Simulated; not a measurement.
Below is a relaxed structure of SiP₅. The cell was found from a structure generator's guess, not taken from experiment.

The calculation used DFT PBE, scalar-relativistic, plane waves, PAW. Cutoff 420 eV, Γ-centred mesh, Gaussian smearing, no spin polarisation.

```yaml
crystal:
  lattice:
    - [3.53828, 0.00000, 0.00000]
    - [0.00000, 3.46011, 0.00000]
    - [-0.23412, 0.00000, 7.49348]
  atoms:
    - { symbol: Si, position: [0.00000, 0.00000, 0.00000] }
    - { symbol: P, position: [0.53634, 0.50000, 0.66428] }
    - { symbol: P, position: [0.96312, 0.00000, 0.67277] }
    - { symbol: P, position: [0.46366, 0.50000, 0.33572] }
    - { symbol: P, position: [0.03688, 0.00000, 0.32723] }
    - { symbol: P, position: [0.50000, 0.50000, 0.00000] }
```

The zero of energy is the elements' standard structures at the same level; no fitted shifts are applied. The references include black phosphorus.

Task: What space group does it have?

Result: P2/m (No. 10). Conventional cell: a = 3.538 Å, b = 3.460 Å, c = 7.497 Å, β = 91.8°. Around Si lie 6 P at 2.45–2.47 Å; P on a site of symmetry m has 2 P at 2.30 Å, 2 P at 2.47–2.52 Å and 2 P at 2.67 Å; P on a second site of symmetry m has 2 P at 2.30 Å, 1 Si at 2.45 Å and 3 P at 2.61–2.67 Å; around P on a site of symmetry 2/m lie 4 Si at 2.47 Å and 2 P at 2.52 Å.

Task: How far does it lie from the elements in energy?

Result: +0.05 eV/atom. The separate elements lie lower, so it is unstable against them.

Task: Is it a metal?

Result: Yes, bands cross the Fermi level on the 10×10×4 mesh.

Task: From what recipe could a structure generator have reached it?

Result: One such recipe: species swapped into a database cell of BaBi5 (P2/m, No. 10). Other recipes can lead to the same cell.

The last run used a 10×10×4 mesh (in the run's order of axes) for its 6-atom cell and Gaussian smearing of 0.10 eV. An odd number of electrons in the primitive cell allows no gap without spin; a larger cell or a magnetic state could open one. The cell is a metal run without spin; a magnetic state may lie lower. The reference form of P is held partly by dispersion forces, which this level lacks. A structure relaxed within its symmetry needn't be a true minimum. Another cell of the same search, in P-3m1, lies 80 meV/atom lower, so this cell isn't the stable form at this level.

Run times: 3 of the runs behind this (PBE cell relaxation; inputs of 6 to 12 atoms) took 1.9 to 4.8 min of wall time each, on one thread of Intel Xeon at 2.5 GHz (Skylake/Cascade Lake). Launch command: `dft run input.yaml --threads 1 --pin off --max-ram 2560MiB --backend cpu --events-out ev --progress --plain --runs-dir out`. The hosts were shared with other jobs. The program was a development build.
